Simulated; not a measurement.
The calculation used DFT PBE, scalar-relativistic, plane waves, PAW. All cells share a 420 eV cutoff and Γ-centred k meshes spaced about 0.3 Å⁻¹ or finer (0.25 for metals, 2π included). No spin polarisation in the final relaxations.

Temperature and zero-point effects are left out. All come from trial cells, and lower structures may exist.

Problem. Order these relaxed structures of La2Ta2O by energy, lowest first, with the energy over the lowest of them.
A.

Space group P-3m1 (No. 164). a = 3.537 Å, b = 3.537 Å, c = 10.175 Å, α = 90.00°, β = 90.00°, γ = 120.00°
```json
{"atom": "La", "site": "2d", "symmetry": "3m.", "x": "0.3333", "y": "0.6667", "z": "0.1539"}
{"atom": "Ta", "site": "2d", "symmetry": "3m.", "x": "0.6667", "y": "0.3333", "z": "0.4136"}
{"atom": "O", "site": "1a", "symmetry": "-3m.", "x": "0.0000", "y": "0.0000", "z": "0.0000"}
```

B.

Space group P4/nmm:1 (No. 129). a = 3.764 Å, b = 3.764 Å, c = 18.186 Å, α = 90.00°, β = 90.00°, γ = 90.00°
```csv
atom,site,symmetry,x,y,z
La,2c,4mm,0.0000,0.5000,0.9258
La,2c,4mm,0.0000,0.5000,0.2778
Ta,2c,4mm,0.5000,0.0000,0.3907
Ta,2c,4mm,0.5000,0.0000,0.5413
O,2a,-4m2,0.5000,0.5000,0.0000
```

C.

Space group P-3m1 (No. 164). a = 3.462 Å, b = 3.462 Å, c = 32.101 Å, α = 90.00°, β = 90.00°, γ = 120.00°
| atom | site | symmetry | x | y | z |
| --- | --- | --- | --- | --- | --- |
| La | 2d | 3m. | 0.6667 | 0.3333 | 0.9507 |
| La | 2d | 3m. | 0.3333 | 0.6667 | 0.8374 |
| La | 2c | 3m. | 0.0000 | 0.0000 | 0.7350 |
| Ta | 2c | 3m. | 0.0000 | 0.0000 | 0.4047 |
| Ta | 2d | 3m. | 0.6667 | 0.3333 | 0.4684 |
| Ta | 2d | 3m. | 0.3333 | 0.6667 | 0.3441 |
| O | 2d | 3m. | 0.3333 | 0.6667 | 0.9086 |
| O | 1a | -3m. | 0.0000 | 0.0000 | 0.0000 |

Solution. B (0 meV/atom), C (110 meV/atom), A (258 meV/atom). Forms: B P4/nmm; C P-3m1; A P-3m1. Counting La or Ta atoms around O (for each partner element, those within 1.25 times its shortest distance or 1.15 times the sum of covalent radii, where it is the nearest in units of that sum or under 1.3; a slash parts the counts of unlike sites): B has O 4; C has O 4/6; A has O 6.

These runs have no spin–orbit coupling, which can matter for Ta. A magnetic state wasn't ruled out in cells without spin, among them P4/nmm. Cells relaxed within their symmetry can be saddle points. Some candidate types were left out of the draw beforehand, so a known form may be missing.

Time and hardware: 6 of the runs behind this (PBE cell relaxation; inputs of 5 to 15 atoms) took 19 s to 4.9 min of wall time each (median 2.3 min), on one thread of Intel Xeon Platinum 8259CL (Skylake/Cascade Lake). Launch command: `dft run input.yaml --threads 1 --pin off --max-ram 2560MiB --backend cpu --events-out ev --progress --plain --runs-dir out`. The hosts were shared, and the program was a development build.
